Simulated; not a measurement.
**LuRu2Si2 (ThCr2Si2 type): zero-pressure volume and bulk modulus with BLYP**

The task here is to estimate one member of a computed series from the others.

Computed with an electronic-structure code (DFT BLYP, scalar-relativistic, plane waves, PAW, unless a step's input says otherwise).

3 further runs of the same task are left out: 1 for a known fault of the program, 1 that didn't finish, 1 set aside as unsound or not needed. Runs told in other sessions of the task aren't counted.

## Starting point

Symmetry: I4/mmm, No. 139, tetragonal system. Conventional cell: a = 4.131 Å, b = 4.131 Å, c = 9.412 Å, α = 90.00°, β = 90.00°, γ = 90.00°. Lu (site symmetry 4/mmm) has 8 Ru at 3.13 Å and 10 Si at 3.16 to 3.49 Å in its first shell of neighbours. Around Ru (site symmetry -4m2) lie 4 Si at 2.36 Å. Around Si (site symmetry 4mm) lie 4 Ru at 2.36 Å and 1 Si at 2.43 Å and 5 Lu at 3.16 to 3.49 Å.

As a file:

```cif
data_structure
_symmetry_space_group_name_H-M 'I4/mmm'
_symmetry_Int_Tables_number 139
_cell_length_a 4.1308
_cell_length_b 4.1308
_cell_length_c 9.4118
_cell_angle_alpha 90.000
_cell_angle_beta 90.000
_cell_angle_gamma 90.000
_cell_volume 160.60
loop_
_atom_site_label
_atom_site_type_symbol
_atom_site_symmetry_multiplicity
_atom_site_Wyckoff_symbol
_atom_site_fract_x
_atom_site_fract_y
_atom_site_fract_z
_atom_site_occupancy
Lu1 Lu 2 a 0.00000 0.00000 0.00000 1
Ru1 Ru 4 d 0.00000 0.50000 0.25000 1
Si1 Si 4 e 0.00000 0.00000 0.37100 1
```

At PBE, an earlier run found 3.22 GPa for this cell of 16.060 Å³/atom (8×8×8 mesh), metallic. The cell is compressed at this level.

The first run:

File input.yaml:

```yaml
crystal:
  lattice:
    - [-2.0654085477, 2.0654085477, 4.7059099656]
    - [2.0654085477, -2.0654085477, 4.7059099656]
    - [2.0654085477, 2.0654085477, -4.7059099656]
  atoms:
    - { symbol: Lu, position: [0.0, 0.0, 0.0] }
    - { symbol: Ru, position: [0.75, 0.25, 0.5] }
    - { symbol: Ru, position: [0.25, 0.75, 0.5] }
    - { symbol: Si, position: [0.3710023568, 0.3710023568, 0.0] }
    - { symbol: Si, position: [0.6289976432, 0.6289976432, 0.0] }
basis:
  ecutwfc: 420
  ecutrho_ratio: 4
kpoints:
  mp_grid: { grid: [8, 8, 8] }
hamiltonian:
  xc: blyp
scf:
  occupations: { method: gaussian, width: 0.05 }
output:
  forces: true
  stress: true
  eigenvalues: true
relax:
  f_tol: 0.02
  max_steps: 40
  cell: { stress_tol: 0.2, fix: [volume] }
```

Started as:

```bash
$ dft run input.yaml --threads 8 --pin off --max-ram 12288MiB --backend cpu --events-out ev --progress --plain --runs-dir out
```

Among the steps run: At the given cell; Stepping to 17.077 Å³/atom; Stepping to 17.031 Å³/atom; Volume × 0.98 of the new zero; Volume × 1.02 of the new zero; Volume × 0.96 of the new zero; Volume × 1.04 of the new zero.

One of the session's tables, all rows but one given; the rest of the session is left out.

It belongs to the step «Energy and pressure against volume». 

```
volume (Å³/atom)  energy (meV/atom)  pressure (GPa)
          16.349              12.88            6.33
          16.690               3.08            2.98
          17.031               0.00            0.03
          17.371                  ?               ?
          17.712              10.92           -4.92
```

**Question.** Estimate the row for volume (Å³/atom) = 17.371.

Worked estimate for «energy (meV/atom)». A straight line through the neighbours (17.031, 0.00) and (17.712, 10.92) gives 0.00 + (10.92 − 0.00) × (17.371 − 17.031) / (17.712 − 17.031) = 5.45; a parabola fitted to 3 rows on both sides gives 2.61.

The run gave: energy (meV/atom): 2.84; pressure (GPa): -2.61. In «energy (meV/atom)» the line misses by +2.61 and the parabola by -0.23.

Wall times with 5 atoms in the input, where recorded: BLYP fixed-volume relaxation (7 runs), 4.2 to 9.7 s each; PBE fixed-volume relaxation, 11 s. They ran on 8 threads of Arm Neoverse V2. This isn't a like-for-like benchmark. The hosts were shared, so the times are rough. The program was a development build.
